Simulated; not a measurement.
**Equation of state of SbRh**

```xyz
2
Lattice="0.0000 2.7120 2.7120 2.7120 0.0000 2.7120 2.7120 2.7120 0.0000" Properties=species:S:1:pos:R:3 pbc="T T T"
Rh    0.0000    0.0000    0.0000
Sb    2.7120    2.7120    2.7120
```

Conventional cell: a = 5.424 Å, b = 5.424 Å, c = 5.424 Å, α = 90.00°, β = 90.00°, γ = 90.00°. Around Rh (atom 1) lie 6 Sb at 2.71 Å. Around Sb (atom 2) lie 6 Rh at 2.71 Å.

The structure comes from a relaxation in the same program, started in the rocksalt type, and has space group Fm-3m. Whether it is a known phase or the ground state wasn't checked.

Spin–orbit coupling is left out, though it moves levels of the heavy atoms by tenths of an eV or more.

All numbers are computed: DFT, PBE, all-electron LAPW, scalar-relativistic; DFT, PBE, PAW with the program's default frozen-core files, scalar-relativistic.

For LAPW: a Γ-centred 12×12×12 k mesh, Fermi–Dirac smearing of 0.08 eV, basis error target 0.25 meV/atom, no spin polarisation. PAW takes a cutoff of 420 eV at this cell. The runs share mesh, smearing and spin set-up. Plane-wave (PAW) pressures include the program's estimate of the Pulay term.

The cell above is scaled evenly, with fractional coordinates and shape held.

(1) Estimate the equilibrium volume and bulk modulus that full-potential LAPW gives for this fixed shape.

## Answers

(1) V0 = 19.95 Å³/atom, B0 = 124 GPa, B0′ = 5.0, from a third-order Birch–Murnaghan fit to these pressures:
```tsv
V/V(cell)	V (Å³/atom)	P, LAPW (GPa)	P, PAW (GPa)	free energy over the lowest listed, PAW (meV/atom)
0.9600	19.148	5.61	5.61	13.4
0.9800	19.547	2.63	2.63	3.2
1.0000	19.946	-0.01	-0.01	0.0
1.0200	20.345	-2.34	-2.35	3.0
1.0400	20.744	-4.42	-4.42	11.5
```

Timing: 10 timed runs behind this (inputs of 2 atoms) took 1.7 to 11 s of wall time each (median 8.7 s), on one thread (processor not recorded). The program was a development build.
